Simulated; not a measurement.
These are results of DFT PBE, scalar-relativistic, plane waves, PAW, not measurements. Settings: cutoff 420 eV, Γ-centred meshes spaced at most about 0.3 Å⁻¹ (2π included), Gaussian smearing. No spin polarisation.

Formation energies are uncorrected and refer to the elements' standard structures at the same level. The references include crystalline Br.

These are static total energies at zero pressure. Only the structures computed here compete, so a lower one can exist. These runs have no spin–orbit coupling, which can matter for Te. Kohn–Sham gaps at this level usually fall short of measured ones. The missing spin–orbit coupling can work the other way here. The reference forms of Br and Te are held partly by dispersion forces, which this level lacks.

A search for In2TeBr4 gave 5 distinct relaxed structures. Coordination counts Br atoms around In and Te (those within 1.25 times the shortest such distance or 1.15 times the sum of covalent radii; the shortest distance is added where it is long for a bond). Cells relaxed within their symmetry can be saddle points.

Q: What is the best candidate for In2TeBr4?

A: The one with space group Pm (No. 6), reached from: MnGa2S4 type (Pm). It has a = 6.907 Å, b = 4.539 Å, c = 8.808 Å, β = 90.8°, 39.4 Å³/atom, a gap of 1.64 eV on the mesh. In on its first site is surrounded by 2 Br at 3.09 Å, 1 Br at 3.32 Å and 3 Br at 3.53–3.62 Å; around In on its second site lie 2 Br at 2.55 Å and 2 Te at 2.92 Å; around Te lie 2 Br at 2.68–2.84 Å and 2 In at 2.92 Å; around Br on its first site lie 1 Te at 2.84 Å and 2 In at 3.09 Å; 3 more sites not described. Its energy over the elements is −0.596 eV/atom. It lies below the elements, which doesn't yet make it stable against other compounds or structures. An observed structure of this formula, if there is one, may be missing.

```cif
data_structure
_symmetry_space_group_name_H-M 'Pm'
_symmetry_Int_Tables_number 6
_cell_length_a 6.9070
_cell_length_b 4.5387
_cell_length_c 8.8083
_cell_angle_alpha 90.000
_cell_angle_beta 90.815
_cell_angle_gamma 90.000
_cell_volume 276.10
loop_
_atom_site_label
_atom_site_type_symbol
_atom_site_symmetry_multiplicity
_atom_site_Wyckoff_symbol
_atom_site_fract_x
_atom_site_fract_y
_atom_site_fract_z
_atom_site_occupancy
In1 In 1 b 0.26647 0.50000 0.17571 1
In2 In 1 b 0.74376 0.50000 0.71449 1
Te1 Te 1 a 0.49090 0.00000 0.64508 1
Br1 Br 1 a 0.36345 0.00000 0.95062 1
Br2 Br 1 a 0.59088 0.00000 0.35180 1
Br3 Br 1 b 0.03664 0.50000 0.54224 1
Br4 Br 1 b 0.84190 0.50000 0.99506 1
```

Q: How much higher is the P4/mmm structure with 38.2 Å³/atom and coordination In 8 from 3.5 Å, Te 4 (reached from: Tl2PdCl4 type (P4/mmm))?

A: 107 meV/atom. Its gap on the mesh is 0.83 eV.

Q: How much higher is the Fmmm structure with 37.7 Å³/atom and coordination In 8 from 3.4 Å, Te 4 (reached from: random cell)?

A: 130 meV/atom. Its gap on the mesh is 0.46 eV.
